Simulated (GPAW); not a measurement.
# MnGa15As16 (GaAs64 Mn2 d5p65): which magnetic order is lowest

Wanted: the moments of MnGa15As16 (GaAs64 Mn2 d5p65) and the energy of each order that was tried.

Calculated with GPAW 26.7.0; PBE; plane waves with GPAW's PAW setups, scalar-relativistic.

## 1. Starting point

The cell holds 64 atoms: 2 Mn, 32 As and 30 Ga. Its edges and angles: a = 11.306 Å, b = 11.306 Å, c = 11.306 Å, α = 90.0°, β = 90.0°, γ = 90.0°. substitutional dopants on the host's lattice, its constants typed without a cited source, atoms not relaxed.

The cell is a made-up one and need not be a known phase.

## 2. Start 1: ferro ++

Parallel moments need no larger cell; this start tests for a ferromagnetic state only.

order1.py reads:

```python
import json
import numpy as np
from ase import Atoms
from ase.parallel import paropen, parprint
from gpaw import GPAW

atoms = Atoms(['Mn', 'As', 'Ga', 'As', 'Ga', 'As', 'Ga', 'As', 'Mn', 'As', 'Ga', 'As', 'Ga', 'As', 'Ga', 'As', 'Ga', 'As', 'Ga', 'As', 'Ga', 'As', 'Ga', 'As', 'Ga', 'As', 'Ga', 'As', 'Ga', 'As', 'Ga', 'As', 'Ga', 'As', 'Ga', 'As', 'Ga', 'As', 'Ga', 'As', 'Ga', 'As', 'Ga', 'As', 'Ga', 'As', 'Ga', 'As', 'Ga', 'As', 'Ga', 'As', 'Ga', 'As', 'Ga', 'As', 'Ga', 'As', 'Ga', 'As', 'Ga', 'As', 'Ga', 'As'],
    cell=[[11.306, 0.0, 0.0],
         [0.0, 11.306, 0.0],
         [0.0, 0.0, 11.306]],
    scaled_positions=[[0.0, 0.0, 0.0],
         [0.125, 0.125, 0.125],
         [0.0, 0.25, 0.25],
         [0.125, 0.375, 0.375],
         [0.25, 0.0, 0.25],
         [0.375, 0.125, 0.375],
         [0.25, 0.25, 0.0],
         [0.375, 0.375, 0.125],
         [0.0, 0.0, 0.5],
         [0.125, 0.125, 0.625],
         [0.0, 0.25, 0.75],
         [0.125, 0.375, 0.875],
         [0.25, 0.0, 0.75],
         [0.375, 0.125, 0.875],
         [0.25, 0.25, 0.5],
         [0.375, 0.375, 0.625],
         [0.0, 0.5, 0.0],
         [0.125, 0.625, 0.125],
         [0.0, 0.75, 0.25],
         [0.125, 0.875, 0.375],
         [0.25, 0.5, 0.25],
         [0.375, 0.625, 0.375],
         [0.25, 0.75, 0.0],
         [0.375, 0.875, 0.125],
         [0.0, 0.5, 0.5],
         [0.125, 0.625, 0.625],
         [0.0, 0.75, 0.75],
         [0.125, 0.875, 0.875],
         [0.25, 0.5, 0.75],
         [0.375, 0.625, 0.875],
         [0.25, 0.75, 0.5],
         [0.375, 0.875, 0.625],
         [0.5, 0.0, 0.0],
         [0.625, 0.125, 0.125],
         [0.5, 0.25, 0.25],
         [0.625, 0.375, 0.375],
         [0.75, 0.0, 0.25],
         [0.875, 0.125, 0.375],
         [0.75, 0.25, 0.0],
         [0.875, 0.375, 0.125],
         [0.5, 0.0, 0.5],
         [0.625, 0.125, 0.625],
         [0.5, 0.25, 0.75],
         [0.625, 0.375, 0.875],
         [0.75, 0.0, 0.75],
         [0.875, 0.125, 0.875],
         [0.75, 0.25, 0.5],
         [0.875, 0.375, 0.625],
         [0.5, 0.5, 0.0],
         [0.625, 0.625, 0.125],
         [0.5, 0.75, 0.25],
         [0.625, 0.875, 0.375],
         [0.75, 0.5, 0.25],
         [0.875, 0.625, 0.375],
         [0.75, 0.75, 0.0],
         [0.875, 0.875, 0.125],
         [0.5, 0.5, 0.5],
         [0.625, 0.625, 0.625],
         [0.5, 0.75, 0.75],
         [0.625, 0.875, 0.875],
         [0.75, 0.5, 0.75],
         [0.875, 0.625, 0.875],
         [0.75, 0.75, 0.5],
         [0.875, 0.875, 0.625]],
    pbc=True,
    magmoms=[4.5, 0.0, 0.0, 0.0, 0.0, 0.0, 0.0, 0.0, 4.5, 0.0, 0.0, 0.0, 0.0, 0.0, 0.0, 0.0, 0.0, 0.0, 0.0, 0.0, 0.0, 0.0, 0.0, 0.0, 0.0, 0.0, 0.0, 0.0, 0.0, 0.0, 0.0, 0.0, 0.0, 0.0, 0.0, 0.0, 0.0, 0.0, 0.0, 0.0, 0.0, 0.0, 0.0, 0.0, 0.0, 0.0, 0.0, 0.0, 0.0, 0.0, 0.0, 0.0, 0.0, 0.0, 0.0, 0.0, 0.0, 0.0, 0.0, 0.0, 0.0, 0.0, 0.0, 0.0])
atoms.calc = GPAW(mode={'name': 'pw', 'ecut': 450},
    xc='PBE',
    kpts={'size': (3, 3, 3), 'gamma': True},
    occupations={'name': 'fermi-dirac', 'width': 0.05},
    convergence={'density': 1e-05, 'energy': 1e-05},
    maxiter=200,
    mixer={'name': 'pulay', 'beta': 0.05, 'nmaxold': 6, 'weight': 50},
    symmetry={'tolerance': 1e-4},
    txt='order1.txt')
e = atoms.get_potential_energy(force_consistent=True)
res = {'free_energy': e, 'energy_sigma0': atoms.get_potential_energy(), 'fermi_energy': atoms.calc.get_fermi_level()}
res['moments'] = atoms.get_magnetic_moments().tolist()
res['total'] = atoms.get_magnetic_moment()
parprint('site moments (muB):', np.round(res['moments'], 3))
parprint(f"total moment: {res['total']:.3f} muB")
parprint(f'free energy: {e:.6f} eV')
atoms.calc.write('order1.gpw')
with paropen('results.json', 'w') as f:
    json.dump(res, f)
```

Started as:

```console
OMP_NUM_THREADS=1 mpirun -n 8 gpaw python order1.py > order1.log
```

Numbers of over 12 decimals in the logs are rounded to 6 here.

The program printed:

```text
site moments (muB): [ 3.609e+00 -3.000e-02  1.500e-02 -4.000e-03  1.500e-02 -4.000e-03
  7.000e-03 -6.000e-03  3.609e+00 -3.000e-02  1.500e-02 -4.000e-03
  1.500e-02 -4.000e-03  7.000e-03 -6.000e-03  4.000e-03 -4.000e-03
  1.500e-02 -3.000e-02  0.000e+00 -6.000e-03  7.000e-03 -4.000e-03
  4.000e-03 -4.000e-03  1.500e-02 -3.000e-02  0.000e+00 -6.000e-03
  7.000e-03 -4.000e-03  4.000e-03 -4.000e-03  0.000e+00 -6.000e-03
  1.500e-02 -3.000e-02  7.000e-03 -4.000e-03  4.000e-03 -4.000e-03
  0.000e+00 -6.000e-03  1.500e-02 -3.000e-02  7.000e-03 -4.000e-03
  2.000e-03 -6.000e-03  0.000e+00 -4.000e-03  0.000e+00 -4.000e-03
  7.000e-03 -3.000e-02  2.000e-03 -6.000e-03  0.000e+00 -4.000e-03
  0.000e+00 -4.000e-03  7.000e-03 -3.000e-02]
total moment: 8.002 muB
free energy: -274.357019 eV

--- order1.txt ---
Input parameters:
  mode=PW(ecut=450),
  convergence={'density': 1e-05, 'energy': 1e-05},
  kpts=MonkhorstPack(size=(3, 3, 3), gamma=True),
  maxiter=200,
  mixer=Pulay(name='pulay', nmaxold=6, beta=0.05, weight=50, sigma=0.015, g_ss=None),
  occupations=Occupations(name='fermi-dirac', width=0.05),
  symmetry=Symmetry(tolerance=0.0001),
  xc=XC(name='PBE')

Diagonalizing LCAO Hamiltonian
Converting LCAO to pw mode
        .---------------------------.
       /|                           |
      / |                           |
     /  |  As            As         |
    /   |       As            As    |
   /  Ga|           Ga              |
  /    As         As As         As  |
 *      |  Ga             Ga        |
 |      |As As         As As        |
 | Ga   |    Ga  Ga        Ga       |
 |      Ga As As      Ga As As      |
 |   As |       As As         As    |
 |    Ga| Ga        Ga  Ga          |
 |     As         As As         As  |
 Mn     .--Ga--Ga---------Ga--------.
 |     / As As         As As       /
 | Ga /      Ga  Ga        Ga     /
 |   Ga Ga    As   Ga Ga    As   /
 |  /As            As           /
 | /      Ga            Ga     /
 |/                           /
 Mn------------Ga------------*

Atoms  # Å, Bohr magnetons
|    | symbol |        x |        y |        z |    initial magnetic moments |
|----|--------|----------|----------|----------|-----------------------------|
|  0 |     Mn | 0.000000 | 0.000000 | 0.000000 | ( 0.0000,  0.0000,  4.5000) |
|  1 |     As | 1.413250 | 1.413250 | 1.413250 | ( 0.0000,  0.0000,  0.0000) |
|  2 |     Ga | 0.000000 | 2.826500 | 2.826500 | ( 0.0000,  0.0000,  0.0000) |
|  3 |     As | 1.413250 | 4.239750 | 4.239750 | ( 0.0000,  0.0000,  0.0000) |
|  4 |     Ga | 2.826500 | 0.000000 | 2.826500 | ( 0.0000,  0.0000,  0.0000) |
|  5 |     As | 4.239750 | 1.413250 | 4.239750 | ( 0.0000,  0.0000,  0.0000) |
|  6 |     Ga | 2.826500 | 2.826500 | 0.000000 | ( 0.0000,  0.0000,  0.0000) |
|  7 |     As | 4.239750 | 4.239750 | 1.413250 | ( 0.0000,  0.0000,  0.0000) |
|  8 |     Mn | 0.000000 | 0.000000 | 5.653000 | ( 0.0000,  0.0000,  4.5000) |
|  9 |     As | 1.413250 | 1.413250 | 7.066250 | ( 0.0000,  0.0000,  0.0000) |
| 10 |     Ga | 0.000000 | 2.826500 | 8.479500 | ( 0.0000,  0.0000,  0.0000) |
| 11 |     As | 1.413250 | 4.239750 | 9.892750 | ( 0.0000,  0.0000,  0.0000) |
| 12 |     Ga | 2.826500 | 0.000000 | 8.479500 | ( 0.0000,  0.0000,  0.0000) |
| 13 |     As | 4.239750 | 1.413250 | 9.892750 | ( 0.0000,  0.0000,  0.0000) |
| 14 |     Ga | 2.826500 | 2.826500 | 5.653000 | ( 0.0000,  0.0000,  0.0000) |
| 15 |     As | 4.239750 | 4.239750 | 7.066250 | ( 0.0000,  0.0000,  0.0000) |
| 16 |     Ga | 0.000000 | 5.653000 | 0.000000 | ( 0.0000,  0.0000,  0.0000) |
| 17 |     As | 1.413250 | 7.066250 | 1.413250 | ( 0.0000,  0.0000,  0.0000) |
| 18 |     Ga | 0.000000 | 8.479500 | 2.826500 | ( 0.0000,  0.0000,  0.0000) |
| 19 |     As | 1.413250 | 9.892750 | 4.239750 | ( 0.0000,  0.0000,  0.0000) |
| 20 |     Ga | 2.826500 | 5.653000 | 2.826500 | ( 0.0000,  0.0000,  0.0000) |
| 21 |     As | 4.239750 | 7.066250 | 4.239750 | ( 0.0000,  0.0000,  0.0000) |
| 22 |     Ga | 2.826500 | 8.479500 | 0.000000 | ( 0.0000,  0.0000,  0.0000) |
| 23 |     As | 4.239750 | 9.892750 | 1.413250 | ( 0.0000,  0.0000,  0.0000) |
| 24 |     Ga | 0.000000 | 5.653000 | 5.653000 | ( 0.0000,  0.0000,  0.0000) |
| 25 |     As | 1.413250 | 7.066250 | 7.066250 | ( 0.0000,  0.0000,  0.0000) |
| 26 |     Ga | 0.000000 | 8.479500 | 8.479500 | ( 0.0000,  0.0000,  0.0000) |
| 27 |     As | 1.413250 | 9.892750 | 9.892750 | ( 0.0000,  0.0000,  0.0000) |
| 28 |     Ga | 2.826500 | 5.653000 | 8.479500 | ( 0.0000,  0.0000,  0.0000) |
| 29 |     As | 4.239750 | 7.066250 | 9.892750 | ( 0.0000,  0.0000,  0.0000) |
| 30 |     Ga | 2.826500 | 8.479500 | 5.653000 | ( 0.0000,  0.0000,  0.0000) |
| 31 |     As | 4.239750 | 9.892750 | 7.066250 | ( 0.0000,  0.0000,  0.0000) |
| 32 |     Ga | 5.653000 | 0.000000 | 0.000000 | ( 0.0000,  0.0000,  0.0000) |
[...]
| 34 |     Ga | 5.653000 | 2.826500 | 2.826500 | ( 0.0000,  0.0000,  0.0000) |
[...]
| 44 |     Ga | 8.479500 | 0.000000 | 8.479500 | ( 0.0000,  0.0000,  0.0000) |
| 45 |     As | 9.892750 | 1.413250 | 9.892750 | ( 0.0000,  0.0000,  0.0000) |
| 46 |     Ga | 8.479500 | 2.826500 | 5.653000 | ( 0.0000,  0.0000,  0.0000) |
| 47 |     As | 9.892750 | 4.239750 | 7.066250 | ( 0.0000,  0.0000,  0.0000) |
| 48 |     Ga | 5.653000 | 5.653000 | 0.000000 | ( 0.0000,  0.0000,  0.0000) |
| 49 |     As | 7.066250 | 7.066250 | 1.413250 | ( 0.0000,  0.0000,  0.0000) |
| 50 |     Ga | 5.653000 | 8.479500 | 2.826500 | ( 0.0000,  0.0000,  0.0000) |
| 51 |     As | 7.066250 | 9.892750 | 4.239750 | ( 0.0000,  0.0000,  0.0000) |
| 52 |     Ga | 8.479500 | 5.653000 | 2.826500 | ( 0.0000,  0.0000,  0.0000) |
| 53 |     As | 9.892750 | 7.066250 | 4.239750 | ( 0.0000,  0.0000,  0.0000) |
| 54 |     Ga | 8.479500 | 8.479500 | 0.000000 | ( 0.0000,  0.0000,  0.0000) |
| 55 |     As | 9.892750 | 9.892750 | 1.413250 | ( 0.0000,  0.0000,  0.0000) |
| 56 |     Ga | 5.653000 | 5.653000 | 5.653000 | ( 0.0000,  0.0000,  0.0000) |
| 57 |     As | 7.066250 | 7.066250 | 7.066250 | ( 0.0000,  0.0000,  0.0000) |
| 58 |     Ga | 5.653000 | 8.479500 | 8.479500 | ( 0.0000,  0.0000,  0.0000) |
| 59 |     As | 7.066250 | 9.892750 | 9.892750 | ( 0.0000,  0.0000,  0.0000) |
| 60 |     Ga | 8.479500 | 5.653000 | 8.479500 | ( 0.0000,  0.0000,  0.0000) |
| 61 |     As | 9.892750 | 7.066250 | 9.892750 | ( 0.0000,  0.0000,  0.0000) |
| 62 |     Ga | 8.479500 | 8.479500 | 5.653000 | ( 0.0000,  0.0000,  0.0000) |
| 63 |     As | 9.892750 | 9.892750 | 7.066250 | ( 0.0000,  0.0000,  0.0000) |

Unit cell  # Å
[...]
compensation charges:
      type: gauss
      rc: 0.38  # [Å]
      lmax: 2
    cutoffs:
      filter: 2.14  # [Å]
      core: 0.86  # [Å]
    projectors
    | kind |    occ | energy [eV] | rcut [Å] |
    |------|--------|-------------|----------|
    |   3s |  2.000 |     -85.859 |    1.275 |
    |   4s |  2.000 |      -5.106 |    1.275 |
    |   3p |  6.000 |     -54.597 |    1.281 |
    |   4p |  0.000 |      -1.371 |    1.281 |
    |   3d |  5.000 |      -6.771 |    1.138 |
    |    d |        |      20.441 |    1.138 |

    Using partial waves for Mn as LCAO basis

  As:
    name:    Arsenic
    Z:       33.0
    valence: 5
    core:    28
    charge:  0.0  # [|e|]
    compensation charges:
      type: gauss
      rc: 0.33  # [Å]
      lmax: 2
    cutoffs:
      filter: 1.87  # [Å]
      core: 2.96  # [Å]
    projectors
    | kind |    occ | energy [eV] | rcut [Å] |
    |------|--------|-------------|----------|
    |   4s |  2.000 |     -14.487 |    1.058 |
    |   4p |  3.000 |      -5.196 |    1.058 |
    |    s |        |      12.725 |    1.058 |
    |    p |        |      22.016 |    1.058 |
    |    d |        |       0.000 |    1.058 |

    Using partial waves for As as LCAO basis

  Ga:
    name:    Gallium
    Z:       31.0
    valence: 3
    core:    28
    charge:  0.0  # [|e|]
    compensation charges:
      type: gauss
      rc: 0.37  # [Å]
      lmax: 2
    cutoffs:
      filter: 2.06  # [Å]
      core: 4.17  # [Å]
    projectors
    | kind |    occ | energy [eV] | rcut [Å] |
    |------|--------|-------------|----------|
    |   4s |  2.000 |      -8.945 |    1.164 |
    |   4p |  1.000 |      -2.580 |    1.164 |
    |    s |        |      18.266 |    1.164 |
    |    p |        |      24.631 |    1.164 |
    |    d |        |       0.000 |    1.164 |

    Using partial waves for Ga as LCAO basis

Reference energy: -3617663.477219  # eV

eigensolver:
  PPCG
  Converge bands: occupied
  niter=2

density mixing:
  Pulay-Mixer
  Linear mixing parameters: 0.05
  Old densities: 6
  Fourier metric: weight=50, sigma=0.015

occupation numbers:
  Fermi-Dirac:
    width: 0.0500  # eV

poisson solver:
  ecut: 3600.000000  # eV

xc functional:
  name: PBE with 2 nearest neighbor stencil

convergence criteria:
- Maximum integral of absolute [dens]ity change: 1e-05 electrons / valence electron
- Maximum [total energy] change in last 3 cyles: 1e-05 eV / valence electron
- Maximum integral of absolute [eigenst]ate change: 4e-08 eV^2 / valence electron
maximum number of iterations: 200

SCF iterations
|iter     |      energy | eigst |  dens |  magmom |
|---------|-------------|-------|-------|---------|
|iter:   1|       0s | -277.063646 | -0.15 |       |  +9.0184|
|iter:   2|      30s | -276.298975 | -1.51 | -0.90 |  +8.9708|
|iter:   3|      59s | -275.251989 | -1.91 | -0.94 |  +8.8580|
|iter:   4|      88s | -274.708222 | -1.16 | -1.01 |  +8.2424|
|iter:   5|     117s | -274.560611 | -2.39 | -1.48 |  +8.2599|
|iter:   6|     146s | -274.496288 | -2.71 | -1.49 |  +8.0780|
|iter:   7|     175s | -274.313274 | -2.55 | -1.75 |  +8.0972|
|iter:   8|     204s | -274.328720 | -2.94 | -1.96 |  +7.9982|
|iter:   9|     234s | -274.328485 | -4.19 | -2.39 |  +7.9996|
|iter:  10|     263s | -274.324429 | -3.88 | -2.42 |  +8.0100|
|iter:  11|     292s | -274.324213 | -4.66 | -2.58 |  +8.0065|
|iter:  12|     321s | -274.324359c| -5.12 | -2.74 |  +8.0044|
|iter:  13|     350s | -274.324407c| -5.66 | -2.85 |  +8.0038|
|iter:  14|     379s | -274.324940c| -4.84 | -2.89 |  +8.0005|
|iter:  15|     409s | -274.324983c| -5.84 | -3.19 |  +8.0003|
|iter:  16|     439s | -274.325035c| -6.35 | -3.24 |  +8.0004|
|iter:  17|     469s | -274.325145c| -5.90 | -3.30 |  +8.0006|
|iter:  18|     498s | -274.325171c| -6.71 | -3.48 |  +8.0008|
|iter:  19|     528s | -274.325182c| -7.07 | -3.54 |  +8.0011|
|iter:  20|     557s | -274.325216c| -6.08 | -3.63 |  +8.0019|
|iter:  21|     587s | -274.325216c| -7.53c| -4.07 |  +8.0020|
|iter:  22|     616s | -274.325219c| -7.83c| -4.11 |  +8.0022|
|iter:  23|     640s | -274.325216c| -7.83c| -4.25 |  +8.0023|
|iter:  24|     664s | -274.325218c| -7.66c| -4.36 |  +8.0024|
|iter:  25|     680s | -274.325218c| -8.20c| -4.70 |  +8.0024|
|iter:  26|     695s | -274.325218c| -8.41c| -4.71 |  +8.0025|
|iter:  27|     711s | -274.325218c| -8.54c| -4.76 |  +8.0024|
|iter:  28|     726s | -274.325218c| -8.53c| -4.83 |  +8.0024|
|iter:  29|     742s | -274.325218c| -9.03c| -5.01c|  +8.0024|

Converged in 29 steps
Energy contributions relative to reference atoms: (reference = -3617663.477219)

Energy contributions:
  Kinetic:         848.826888
  Coulomb:        -752.307668
  Zero:              0.863255
  External:          0.000000
  Xc:             -371.675891
  Entropy:          -0.063604
  Spinorbit:         0.000000
  ----------------------------
  Free energy:    -274.357019
  Extrapolated:   -274.325218

dipole moment: (-223.902300, -223.902300, -227.434355)  # |e|*Ang

Total magnetic moment: (0.000000, 0.000000, 8.002427)

Local magnetic moments
|        x |        y |         z |
|----------|----------|-----------|
| 0.000000 | 0.000000 |  3.608906 |  # Mn   0
| 0.000000 | 0.000000 | -0.030196 |  # As   1
| 0.000000 | 0.000000 |  0.015207 |  # Ga   2
| 0.000000 | 0.000000 | -0.003892 |  # As   3
| 0.000000 | 0.000000 |  0.015207 |  # Ga   4
| 0.000000 | 0.000000 | -0.003892 |  # As   5
| 0.000000 | 0.000000 |  0.007464 |  # Ga   6
| 0.000000 | 0.000000 | -0.005867 |  # As   7
| 0.000000 | 0.000000 |  3.608906 |  # Mn   8
| 0.000000 | 0.000000 | -0.030196 |  # As   9
| 0.000000 | 0.000000 |  0.015207 |  # Ga  10
| 0.000000 | 0.000000 | -0.003892 |  # As  11
| 0.000000 | 0.000000 |  0.015207 |  # Ga  12
| 0.000000 | 0.000000 | -0.003892 |  # As  13
| 0.000000 | 0.000000 |  0.007464 |  # Ga  14
| 0.000000 | 0.000000 | -0.005867 |  # As  15
[...]
| 0.000000 | 0.000000 |  0.007464 |  # Ga  54
| 0.000000 | 0.000000 | -0.030196 |  # As  55
| 0.000000 | 0.000000 |  0.002427 |  # Ga  56
| 0.000000 | 0.000000 | -0.005867 |  # As  57
| 0.000000 | 0.000000 |  0.000163 |  # Ga  58
| 0.000000 | 0.000000 | -0.003892 |  # As  59
| 0.000000 | 0.000000 |  0.000163 |  # Ga  60
| 0.000000 | 0.000000 | -0.003892 |  # As  61
| 0.000000 | 0.000000 |  0.007464 |  # Ga  62
| 0.000000 | 0.000000 | -0.030196 |  # As  63

Fermi level: 4.913
Eigenvalues  # (at kpt = [0.000, 0.000, 0.000])
| band index |      eig [eV] | occ [0-1] |      eig [eV] | occ [0-1] |
|------------|---------------|-----------|---------------|-----------|
|          0 |       -76.110 |     1.000 |       -72.123 |     1.000 |
|        ... |               |           |               |           |
|        131 |         3.773 |     1.000 |         3.772 |     1.000 |
|        132 |         3.778 |     1.000 |         3.772 |     1.000 |
|        133 |         3.778 |     1.000 |         4.631 |     0.996 |
|        134 |         3.841 |     1.000 |         4.656 |     0.994 |
|        135 |         3.942 |     1.000 |         4.656 |     0.994 |
|        136 |         3.966 |     1.000 |         5.651 |     0.000 |
|        137 |         4.065 |     1.000 |         5.736 |     0.000 |
|        138 |         4.168 |     1.000 |         5.764 |     0.000 |
|        139 |         4.168 |     1.000 |         5.914 |     0.000 |
|        140 |         4.794 |     0.916 |         5.914 |     0.000 |
|        141 |         4.794 |     0.916 |         5.927 |     0.000 |
|        142 |         4.926 |     0.438 |         6.102 |     0.000 |
|        143 |         5.260 |     0.001 |         6.187 |     0.000 |
|        144 |         5.301 |     0.000 |         6.227 |     0.000 |
|        145 |         5.301 |     0.000 |         6.271 |     0.000 |
|        146 |         5.614 |     0.000 |         6.271 |     0.000 |
|        ... |               |           |               |           |
|        177 |         8.307 |     0.000 |         8.464 |     0.000 |

No gap
No difference between direct/indirect transitions
```

Elapsed: 13 min, on 8 MPI ranks of Arm Neoverse V2, shared host; peak memory 5.7 GiB; 1.7 h of CPU time.

Spin moment in the augmentation sphere by element, in μB:

```
element  atoms   mean  spread (r.m.s.)  least  largest
     Mn      2   3.61             0.00   3.61     3.61
     As     32  -0.01             0.01  -0.03     0.00
     Ga     30   0.01             0.01   0.00     0.02
```

The atoms farthest from the mean of their element:

```
atom       x, y, z (Å)  spin moment in the augmentation sphere (μB)
 As2  1.41, 1.41, 1.41                                        -0.03
As10  1.41, 1.41, 7.07                                        -0.03
As28  1.41, 9.89, 9.89                                        -0.03
As20  1.41, 9.89, 4.24                                        -0.03
As56  9.89, 9.89, 1.41                                        -0.03
As64  9.89, 9.89, 7.07                                        -0.03
As46  9.89, 1.41, 9.89                                        -0.03
As38  9.89, 1.41, 4.24                                        -0.03
```

Numbers from this step:

```yaml
magnetization: 8.002 μB
final_state: ferromagnetic
```

After 29 cycles the largest moment stands at 3.61 μB.

(Continued in part 2 of 2.)

[Logs and program files are shortened in this print: banners, set-up blocks, solver, clock and traceback lines can be left out without a mark of their own.]

[Logs are printed without paths, hosts, clocks, repeated set-up lines and the standing remarks that a program may print on its own settings, such as how far it seeks lower states.]

[Hosts, paths, dates, database ids (printed as entryN), source tags and the programs' standing remarks are cut or masked in the printed files.]

[Where a cell is said to come from a database of computed structures, the database is the Materials Project.]
